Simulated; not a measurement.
The calculation used DFT PBE, scalar-relativistic, plane waves, PAW. All cells share a 420 eV cutoff and Γ-centred k meshes spaced at most about 0.3 Å⁻¹ (about 0.25 or finer for metals, 2π included). No spin polarisation.

Temperature and zero-point effects are left out.

Two forms of NaTi2O2 were relaxed alike.

A.

```cif
data_structure
_symmetry_space_group_name_H-M 'P4/mmm'
_symmetry_Int_Tables_number 123
_cell_length_a 3.5459
_cell_length_b 3.5459
_cell_length_c 5.8208
_cell_angle_alpha 90.000
_cell_angle_beta 90.000
_cell_angle_gamma 90.000
_cell_volume 73.19
loop_
_atom_site_label
_atom_site_type_symbol
_atom_site_symmetry_multiplicity
_atom_site_Wyckoff_symbol
_atom_site_fract_x
_atom_site_fract_y
_atom_site_fract_z
_atom_site_occupancy
Na1 Na 1 a 0.00000 0.00000 0.00000 1
Ti1 Ti 2 h 0.50000 0.50000 0.68907 1
O1 O 2 e 0.50000 0.00000 0.50000 1
```

B.

```cif
data_structure
_symmetry_space_group_name_H-M 'P4/mmm'
_symmetry_Int_Tables_number 123
_cell_length_a 3.5017
_cell_length_b 3.5017
_cell_length_c 5.7989
_cell_angle_alpha 90.000
_cell_angle_beta 90.000
_cell_angle_gamma 90.000
_cell_volume 71.11
loop_
_atom_site_label
_atom_site_type_symbol
_atom_site_symmetry_multiplicity
_atom_site_Wyckoff_symbol
_atom_site_fract_x
_atom_site_fract_y
_atom_site_fract_z
_atom_site_occupancy
Na1 Na 1 a 0.00000 0.00000 0.00000 1
Ti1 Ti 2 e 0.50000 0.00000 0.50000 1
O1 O 2 h 0.50000 0.50000 0.71440 1
```

**Question.** Which would you expect to be lower, and how large is the difference?

**Answer.** B is lower, by 0.34 eV/atom. A has space group P4/mmm (No. 123), 14.6 Å³/atom and no gap on its mesh; B has space group P4/mmm (No. 123), 14.2 Å³/atom and no gap. Counting O atoms around Na and Ti (those within 1.25 times the shortest such distance or 1.15 times the sum of covalent radii, 1.27 where that leaves under three; the shortest distance is added where it exceeds 1.18 times the sum of covalent radii), A has Na 8 from 3.4 Å, Ti 4 and B has Na 8 from 3.0 Å, Ti 4. In A, Na has 8 Ti at 3.09 Å, 8 O at 3.41 Å and 4 Na at 3.55 Å; Ti has 4 O at 2.09 Å, 1 Ti at 2.20 Å and 4 Na at 3.09 Å; O is surrounded by 4 Ti at 2.09 Å, 4 O at 2.51 Å and 4 Na at 3.41 Å. In B, around Na lie 8 O at 2.98 Å and 8 Ti at 3.39 Å; Ti is surrounded by 4 O at 2.15 Å, 4 Ti at 2.48 Å and 4 Na at 3.39 Å; O is surrounded by 4 Ti at 2.15 Å, 1 O at 2.49 Å and 4 Na at 2.98 Å. Both come from invented guesses. The lowest form computed isn't among them: it has space group P-3m1 (No. 164), 12.2 Å³/atom and lies 0.38 eV/atom below the best shown.

In P4/mmm at 14.6 Å³/atom, P4/mmm at 14.2 Å³/atom an odd number of electrons in the primitive cell allows no gap without spin; a larger cell or a magnetic state could open one. Cells relaxed within their symmetry can be saddle points. Some types were kept out of the candidates beforehand, so the set may lack a known form.
